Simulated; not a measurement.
Level of theory: DFT PBE, scalar-relativistic, plane waves, PAW. All cells share a 420 eV cutoff and Γ-centred k meshes spaced about 0.3 Å⁻¹ or finer (0.25 for metals, 2π included). No spin polarisation.

Relaxed structures of Be3Te, with energies over the first row. Coordination counts Be atoms around Te (those within 1.25 times the shortest such distance or 1.15 times the sum of covalent radii, 1.27 where that leaves under three; a plus sign parts nearer from farther groups; the shortest distance is added where it exceeds 1.18 times the sum of covalent radii; a slash parts the counts of unlike sites).

```
#  form                                 sites  V (Å³/atom)  coordination  ΔE (meV/atom)
1    P3  Be 1a, 3d, 3d, 1c, 1b; Te 1a, 1b, 1c         15.2      Te 4/3+3              0
2   P-3                          Be 6g; Te 2d         16.5          Te 3            152
```

A further structure, relaxed alike:

```xyz
8
Lattice="4.1078 0.0000 0.0000 -2.0539 3.5575 0.0000 0.0000 0.0000 7.9673" Properties=species:S:1:pos:R:3 pbc="T T T"
Be    2.0539    0.0000    0.0000
Be   -1.0270    1.7787    0.0000
Be    1.0270    1.7787    0.0000
Be    0.0000    0.0000    3.9837
Be    0.0000    0.0000    6.9965
Be    0.0000    0.0000    0.9708
Te    0.0000    2.3716    2.5679
Te    2.0539    1.1858    5.3994
```

**Question.** Place it among the others.

**Answer.** It is the highest, 242 meV/atom above row 1, with space group P-3m1 (No. 164) and 14.6 Å³/atom. Counting Be atoms around Te, this cell has Te 9 from 2.8 Å and row 1 has Te 4/3+3. Be on a site of symmetry 2/m has 4 Be at 2.05 Å, 4 Be at 2.27 Å and 2 Te at 2.83 Å; Be on a site of symmetry -3m is surrounded by 6 Te at 2.76 Å and 2 Be at 3.01 Å; around Be on a site of symmetry 3m lie 1 Be at 1.94 Å, 6 Be at 2.27 Å, 3 Te at 2.86 Å and 1 Be at 3.01 Å; around Te lie 9 Be at 2.76–2.86 Å.

Spin–orbit coupling, which can matter for Te, is left out. With atoms moved at random, row 1 came back. Row 2 and the further cell had no clear such test and can be saddle points.

Time and hardware: 3 of the runs behind this (PBE cell relaxation; inputs of 8 to 12 atoms) took 71 s to 5.2 min of wall time each, on one thread of Arm Neoverse V2. Launch command: `dft run input.yaml --threads 1 --pin off --max-ram 2560MiB --backend cpu --events-out ev --progress --plain --runs-dir out`. The hosts were shared with other jobs. The program was a development build.
